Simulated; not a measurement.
**Cs$_{2}$PdCl$_{4}$: relaxation**

Input:

```yaml
crystal:
  lattice:
    - [7.352765, -0.068733, -0.069187]
    - [-0.068733, 7.528362, 0.091912]
    - [-0.043656, 0.057995, 4.622768]
  atoms:
    - { symbol: Cs, position: [0.008725, 0.490874, 0.483148] }
    - { symbol: Cs, position: [0.502182, 0.991114, 0.512634] }
    - { symbol: Pd, position: [0.992144, 0.019656, 0.998848] }
    - { symbol: Cl, position: [0.221738, 0.216049, 0.002014] }
    - { symbol: Cl, position: [0.788615, 0.230687, 0.989604] }
    - { symbol: Cl, position: [0.764765, 0.779831, 0.99695] }
    - { symbol: Cl, position: [0.225226, 0.795356, 0.991687] }
kpoints:
  mp_grid: { grid: [3, 3, 4], shift: [0.0, 0.5, 0.0] }
magnetization:
  spin_polarized: false
scf:
  occupations: { method: fermi_dirac }
  lower_state_search: "off"
hamiltonian:
  pseudopotentials: { kind: paw }
  xc: r2scan
basis:
  ecutwfc: 500
  fft_grid_basis: typed
relax:
  max_steps: 40
  f_tol: 0.03
output:
  forces: true
  stress: true
  eigenvalues: true
  populations: true
  elf: true
  write_potential: true
  volumetric_format: npy
  dos:
    e_range: [-12, 8]
    de: 0.05
    projected: { site_lists: { Cl: [Cl], Cs: [Cs], Pd: [Pd] } }
  bader: false
checkpoint:
  read: saved_state
```

Launch command:

```bash
dft run input.yaml --threads 2 --pin off --max-ram 4096MiB --backend cpu --events-out ev --progress --plain --runs-dir out
```

Origin of the cell: a strained cell with displaced atoms, so it need not be a known compound.

The smearing width isn't typed, so it takes its default of 0.1 eV.

The saved state is a converged single point of the same cell.

Steps:

```tsv
step	ΔF (meV/atom)	max force component (eV/Å)	SCF iterations	step was
1	0.0	2.588	6	accepted
2	-32.8	0.846	6	accepted
3	-39.0	0.032	5	accepted
4	-39.0	0.032	5	accepted
5	-38.9	0.061	6	rejected
6	-39.0	0.001	6	accepted
```

The starting structure.

Space group P1 (No. 1); the run's cell has a = 7.353 Å, b = 7.529 Å, c = 4.623 Å, α = 88.58°, β = 91.09°, γ = 91.07°. Shortest distances: Cl–Pd 2.20 Å, Cl–Cl 3.17 Å, Cl–Cs 3.32 Å.

After:

Space group P-1 (No. 2); the run's cell has a = 7.353 Å, b = 7.529 Å, c = 4.623 Å, α = 88.58°, β = 91.09°, γ = 91.07°. Shortest distances: Cl–Pd 2.32 Å, Cl–Cl 3.26 Å, Cl–Cs 3.47 Å.

```yaml
crystal:
  lattice:
    - [7.35276, -0.06873, -0.06919]
    - [-0.06873, 7.52836, 0.09191]
    - [-0.04366, 0.05799, 4.62277]
  atoms:
    - { symbol: Cs, position: [0.00052, 0.50331, 0.49634] }
    - { symbol: Cs, position: [0.50047, 0.00334, 0.49644] }
    - { symbol: Pd, position: [0.00048, 0.00339, 0.99642] }
    - { symbol: Cl, position: [0.22478, 0.22450, 0.99502] }
    - { symbol: Cl, position: [0.78076, 0.22080, 0.99756] }
    - { symbol: Cl, position: [0.77620, 0.78226, 0.99790] }
    - { symbol: Cl, position: [0.22018, 0.78596, 0.99521] }
```

```
Free energy lowered by  : 39.0 meV/atom
Final pressure          : 0.40 GPa
Relaxation steps listed : 6
```

Caveats: the SCF threshold is looser than advised for a stress; the exchange-correlation potential is rough where the density is thin.

It ran for 6 min on 2 threads of Arm Neoverse N1, on a shared host, peak memory 1.1 GiB, from a saved density.
